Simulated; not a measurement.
## Settings compared: Sb

The command:

```bash
dft run input.yaml --threads 1 --pin off --max-ram 2560MiB --backend cpu --events-out ev --progress --plain --runs-dir out
```

Input:

```yaml
crystal:
  lattice:
    - [0.0, 3.038793, 3.038793]
    - [3.038793, 0.0, 3.038793]
    - [3.038793, 3.038793, 0.0]
  atoms:
    - { symbol: Sb, position: [0.0, 0.0, 0.0] }
  symmetry: { tolerance: 0.0003 }
kpoints:
  mp_grid: { grid: [5, 5, 5], shift: [0, 0, 0] }
magnetization:
  spin_polarized: false
scf:
  occupations: { method: gaussian, width: 0.0403 }
hamiltonian:
  pseudopotentials: { kind: paw }
  xc: pbe
basis:
  ecutwfc: 420
output:
  forces: true
  stress: true
  eigenvalues: true
```

Origin of the cell: a known structure type with other elements, at an estimated volume, so it need not be a known compound.

Output of this run (shortened):

```
Pseudopotentials: kind: paw
Pseudopotential: Sb, paw, valence charge 15, recommended cutoff 420 eV (normal), Sb.paw
Functional definition: PBE
  exchange = pbe_x(kappa = kappa, mu = beta*pi^2/3)
  correlation = pbe_c(beta = beta)
Crystal: 1 atoms, lattice volume = 56.122 Å³
Basis set: ecut = 420 eV, 1067 PW (Γ), exchange–correlation on 60×60×60 points (8 copies of the dense FFT grid, shifted against one another)
Bands: 12, of which v1, the nominal top of the filled ones, is band 8 counted from 1 (7 counted from 0)
Symmetry: 48 space group operations
Space group: Fm-3m (ITA 225), of the structure as read, at distance tolerance 1.1e-3 Å
k-points: 10 of 125
Initial density: superposition of atomic densities (neutral atoms: chi_scale 0, normalization atom), corrected by the library's trained network
Functional: x = pbe(κ = 0.804, μ = 0.219515), c = pbe(β = 0.066725)
SCF iter   1: F=—  HF=-6482.724224 eV  Δρ=5.10e-4  dr2=1.16e-4
SCF iter   2: F=—  HF=-6482.724499 eV  Δρ=7.09e-4  dr2=3.52e-4
SCF iter   3: F=—  HF=-6482.724332 eV  Δρ=2.95e-4  dr2=6.29e-5  defer=1
SCF iter   4: F=—  HF=-6482.724389 eV  Δρ=2.03e-4  dr2=3.85e-5  defer=1
SCF iter   5: F=—  HF=-6482.724377 eV  Δρ=8.14e-5  dr2=5.98e-6  defer=1
SCF iter   6: F=—  HF=-6482.724375 eV  Δρ=1.83e-5  dr2=2.96e-7  defer=1
SCF iter   7: F=-6482.724375 eV  HF=-6482.724375 eV  Δρ=3.11e-6  dr2=8.88e-9
SCF 1 converged in 7 iterations: F = -6482.724375 eV  dr2 = 8.88e-9
SCF converged after 7 iterations
Free energy (F): -6482.724375 eV
Harris-Foulkes:  -6482.724375 eV  (|F-HF|=5.86e-9)
Internal energy: -6482.721754 eV  (E = F + TS)
E sigma→0 (E₀):  -6482.723064 eV
Entropy (-TS):   -0.002621 eV (-2.621 meV/atom)
Fermi energy:    3.165814 eV
--- Per-component energies (eV) ---
  E_band       = -266.850832
  E_kinetic    = 201.014315
  E_local      = -1981.568819  (includes V_loc(G=0)·N_el)
  E_nonlocal   = 360.227061
  E_hartree    = 867.864007
  E_xc         = -134.826413
  E_vxc        = -91.233209  (∫ρ·V_xc dr)
  E_paw        = -4573.352331  (= ΣΔE_a)
  E_vpaw       = -491.013226  (= ΣTr[D̂ρ^β])
  E_aug_tail   = -0.000002  (compensation charges beyond the density's cutoff)
  E_ewald      = -1222.079572
  E_smearing   = -0.002621  (= −TS)
  Σ components = -6482.724375   (vs F -6482.724375, Δ=0.00e0)
--- Forces (eV/Å), atoms counted from 1 ---
  atom   1  Sb    -0.000000     0.000000    -0.000000
  max |Σ_I F_I| component: 0.0 eV/Å
--- Stress (GPa, compression-positive) ---
       -7.461729       0.000000      -0.000000
       -0.000000      -7.461729       0.000000
        0.000000       0.000000      -7.461729
  P = ⅓ Tr σ = -7.4617 GPa (-74.617 kbar)
```

The same input was run again with these changes:

1. `basis.ecutwfc` 420 → "400 eV"; `hamiltonian.xc` pbe → pbesol; `scf.n_extra_bands` default → 4
2. `basis.ecutwfc` 420 → "600 eV"; `crystal.symmetry` { tolerance: 0.0003 } → { detect: false }
3. `scf.occupations.width` 0.0403 → default; `scf.occupations.method` gaussian → tetrahedron_uncorrected; typed moments: none
4. `kpoints.mp_grid.grid` [5, 5, 5] → [5, 4, 6]; `scf.max_iter` default → 100

```json
{"run": "base", "end": "converged", "SCF iterations": "7", "P (GPa)": "-7.46", "max force component (eV/Å)": "0.000", "moment (μB)": "–", "ΔE(σ→0) (meV/atom)": "0"}
{"run": "1", "end": "converged", "SCF iterations": "6", "P (GPa)": "-8.33", "max force component (eV/Å)": "0.000", "moment (μB)": "–", "ΔE(σ→0) (meV/atom)": "–"}
{"run": "2", "end": "converged", "SCF iterations": "6", "P (GPa)": "-7.46", "max force component (eV/Å)": "0.000", "moment (μB)": "–", "ΔE(σ→0) (meV/atom)": "-1.25"}
{"run": "3", "end": "converged", "SCF iterations": "6", "P (GPa)": "-7.06", "max force component (eV/Å)": "0.000", "moment (μB)": "–", "ΔE(σ→0) (meV/atom)": "97.57"}
{"run": "4", "end": "converged", "SCF iterations": "6", "P (GPa)": "-7.77", "max force component (eV/Å)": "0.000", "moment (μB)": "–", "ΔE(σ→0) (meV/atom)": "-25.53"}
```

Energies are compared only where functional, datasets, charge and starting cell are the same.

Not properties of the system: run 4 (a mesh that breaks the symmetry).

Caveats of the base run: no moments, though an odd count or open d shells may carry them; no spin-orbit coupling, though heavy elements are present; the k mesh is coarse if the cell is a metal.

Run 1: the cutoff lies below the datasets' advice.
Run 4: the k mesh keeps only part of the crystal's symmetry.

The base run took 0.65 s of wall time on 1 CPU thread(s) of a shared host, from the program's own first density.
